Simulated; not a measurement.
A single-point calculation of GeSe2 as a 1T monolayer with the program, at the level LDA. The cell was relaxed beforehand with r2SCAN.

input.yaml:
```yaml
crystal:
  lattice:
    - [3.6054999567, 0.0, 0.0]
    - [-1.8027499783, 3.1224545559, 0.0]
    - [0.0, 0.0, 29.6069233864]
  atoms:
    - { symbol: Ge, position: [0.0, 0.0, 0.303982953] }
    - { symbol: Se, position: [0.3333333333, 0.6666666667, 0.3542344589] }
    - { symbol: Se, position: [0.6666666667, 0.3333333333, 0.2537314471] }
  periodic: [true, true, false]
kpoints:
  mp_grid: { grid: [12, 12, 1] }
  band_path:
    path:
      - [0.0, 0.0, 0.0]
      - [0.5, 0.0, 0.0]
      - [0.3333333333, 0.3333333333, 0.0]
      - [0.15, 0.0, 0.0]
    npoints: 1
hamiltonian:
  xc: lda
scf:
  occupations: { method: fermi_dirac, width: 0.02 }
  n_extra_bands: 4
output:
  forces: true
  stress: true
  eigenvalues: true
```

Command: `dft run input.yaml --threads 2 --pin off --max-ram 20275MiB --backend cpu --events-out ev --progress --plain --runs-dir out`. Wall time 4.4 s on 2 threads of AMD EPYC 7R13 Processor (Zen 3), with other jobs on the host, load about 3.4 per core; peak host memory 0.77 GiB.

What the program printed (shortened):
```
Functional definition: SPW92
Crystal: 3 atoms, lattice volume = 333.315 Å³
Basis set: ecut = 420 eV, 6411 PW (Γ)
Bands: 27, of which v1, the nominal top of the filled ones, is band 23 counted from 1 (22 counted from 0)
Symmetry: 12 space group operations
Space group: P-3m1 (ITA 164)
k-points: 19 of 144
preconditioner: auto → LDOS  [σ=0.020 eV  ℏωp=8.1 eV  β→1.0]
SCF converged after 6 iterations
Free energy (F): -14982.478727 eV
Internal energy: -14982.476354 eV  (E = F + TS)
E sigma→0 (E₀):  -14982.477540 eV
Entropy (-TS):   -0.002374 eV (-0.791 meV/atom)
Fermi energy:    -5.892737 eV
--- Per-component energies (eV) ---
  E_band       = -1554.959777
  E_kinetic    = 349.804783
  E_local      = -106913.128312
  E_nonlocal   = -755.522406
  E_hartree    = 52958.769919
  E_xc         = -281.716714
  E_vxc        = -261.315101
  E_paw        = -5596.606887
  E_vpaw       = 107.641064
  E_ewald      = 45249.581103
  E_core_change = 6.343051
  E_smearing   = -0.002374
--- Forces (eV/Å), atoms counted from 1 ---
  atom   1  Ge      0.00000      0.00000      0.00000
  atom   2  Se      0.00000      0.00000    -0.06736
  atom   3  Se      0.00000      0.00000      0.06736
--- 2D stress c σ (N/m, compression-positive) ---
       -2.008516       0.000000       0.000000
        0.000000      -2.008516       0.000000
        0.000000       0.000000       0.000000
  P = ½ c Tr σ = -2.0085 N/m
```

bands.tsv, columns around the gap (it counts bands from 0):
```tsv
# k_distance	band_18	band_19	band_20	band_21	band_22	band_23	band_24	band_25	band_26
# fermi_ev = -5.892737
# [0, 0, 0] at k_distance = 0.000000
# [0.5, 0, 0] at k_distance = 1.006129
# [0.3333333333, 0.3333333333, 0] at k_distance = 1.587018
# [0.15, 0, 0] at k_distance = 2.499957
# levels_relative_to = fermi_ev
0.000	-1.503	-0.638	-0.638	-0.160	-0.160	1.096	3.028	4.065	4.065
1.006	-5.316	-2.811	-2.793	-1.077	-0.496	-0.092	3.920	5.132	5.348
1.587	-4.456	-4.456	-4.097	-1.156	-1.156	1.207	5.159	5.159	6.180
2.500	-2.595	-1.472	-1.414	-1.278	0.001	1.912	3.559	4.583	4.760
```
In order the rows are Γ, M, K, Γ–M (0.30).

With LDA the bands overlap by 0.09 eV (counted from 1, band 23 peaks at Γ–M (0.30 of the way from Γ) and band 24 bottoms out at M): no gap. With the atoms held, the mean in-plane stress is -2.01 N/m (compression positive). The largest force is 0.07 eV/Å.

(Calculated; spin-unpolarised; the phase may be known or hypothetical.)

The runs are scalar-relativistic, without spin-orbit coupling.

Where bands overlap, v1 and c1 are numbered by the electron count and aren't everywhere filled or empty.

Gaps or overlaps of about a tenth of an eV are at the limit of these meshes: between the points read a gap can be smaller or closed.
